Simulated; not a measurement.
# Cd2SeS: relaxed-ion elastic tensor

Level of theory: DFT PBE, scalar-relativistic, plane waves, PAW. Plane waves to 420 eV; Γ-centred k mesh 6×6×6; fixed occupations. No spin polarisation.

The cell, relaxed at this level:
```yaml
crystal:
  lattice:
    - [4.28636, 0.00000, 0.00000]
    - [0.00000, 4.28636, 0.00000]
    - [0.00000, 0.00000, 6.05815]
  atoms:
    - { symbol: Cd, position: [0.00000, 0.50000, 0.23798] }
    - { symbol: Cd, position: [0.50000, 0.00000, 0.76202] }
    - { symbol: Se, position: [0.50000, 0.50000, 0.50000] }
    - { symbol: S, position: [0.00000, 0.00000, 0.00000] }
```

The structure comes from a generated guess, relaxed at this level; another structure or a mixture of phases may lie lower.

(1) Give the relaxed-ion elastic constants (GPa, Voigt order xx yy zz yz xz xy, on the Cartesian axes of the cell above).

(2) Is the crystal stable against homogeneous strain?

(3) And the moduli of a polycrystal (Hill averages)?

Results:

(1)
```
75.8 28.2 42.5  0.0  0.0  0.0
28.2 75.8 42.5  0.0  0.0  0.0
42.5 42.5 61.0  0.0  0.0  0.0
 0.0  0.0  0.0 23.1  0.0  0.0
 0.0  0.0  0.0  0.0 23.1  0.0
 0.0  0.0  0.0  0.0  0.0  9.3
```

(2) Yes: the least eigenvalue of the tensor is 9.3 GPa.

(3) B = 49 GPa, G = 16 GPa, E = 44 GPa, ν = 0.35.

Timing: the PBE elastic-constant run behind this (4 atoms in its input) took 9.1 min (wall time) on one thread of Intel Xeon 6975P-C (Granite Rapids), with a peak memory of 0.69 GiB. Command: `dft run input.yaml --threads 1 --pin off --max-ram 2560MiB --backend cpu --events-out ev --progress --plain --runs-dir out`. The host was shared, so the time is rough. The program was a development build.
